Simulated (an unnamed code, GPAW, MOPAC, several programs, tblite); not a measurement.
**What cheap methods get right for NiS2 (a single layer)**

Aim: run NiS2 as a single layer in vacuum through methods of unlike cost and see what each gets.

Program: MOPAC, tblite, GPAW, the unnamed code (versions at each run). Level of theory: no spin polarisation, static lattice; gaps from single points on the cell relaxed beforehand with r²SCAN. These are calculated values, not measurements.

## 1. The system as given

The structure is hexagonal, space group P-6m2 (No. 187). The conventional cell has a = 3.505 Å, b = 3.505 Å, c = 29.717 Å, α = 90.00°, β = 90.00°, γ = 120.00°. Around Ni (site symmetry -6m2) lie 6 S at 2.28 Å. S (site symmetry 3m) is surrounded by 1 S at 2.11 Å and 3 Ni at 2.28 Å.

Structure file:

```xyz
3
Lattice="3.5052 0.0000 0.0000 -1.7526 3.0356 0.0000 0.0000 0.0000 29.7167" Properties=species:S:1:pos:R:3 pbc="T T T"
Ni    0.0000    2.0237    9.0000
S     1.7526    1.0119   10.0571
S     1.7526    1.0119    7.9429
```

The cell holds a single layer (2H monolayer) with vacuum along c; the form is built, and need not be the compound's stable one.

**Question.** The methods are PM6, PM7, GFN1-xTB (tblite), GFN2-xTB (tblite), PBE/single-zeta, coarse PBE, PBE, r2SCAN. What gap does r2SCAN give on this cell, and which other methods (full PBE left aside) come nearest to r2SCAN and farthest in gap?

| quantity | value |
| --- | --- |
| r2SCAN | no gap |
| gap: nearest and farthest of the other methods | GFN1-xTB (tblite), GFN2-xTB (tblite), coarse PBE (about 0.00 eV off); PM6 (+4.34 eV) |

What this shows: For the gap (full PBE left aside), GFN1-xTB (tblite), GFN2-xTB (tblite), coarse PBE tie for nearest to r2SCAN; PM6 is farthest. A minimal basis or a coarse cutoff and mesh shifts results by its own error, so closeness to r2SCAN can be chance. Cluster runs see only the k-points that fold onto the zone centre, so their gaps can miss the band edges. PM7 ended in an unphysical state and is left out of the comparison. Overlaps count as a gap of zero in the misses; they are coarse PBE -0.17, PBE -0.14, r2SCAN -0.10 eV. CPU times: 35 s (r2SCAN). PM6, PBE/single-zeta disagree with r2SCAN even on whether there is a gap. Semilocal functionals can close a small real gap, so r2SCAN's «no gap» may be its own error. r2SCAN is a yardstick, not the truth.

Hardware used for the timed runs behind this: 1 to 2 threads of Arm Neoverse V2. The hosts were shared with other jobs. The unnamed code was a development build.
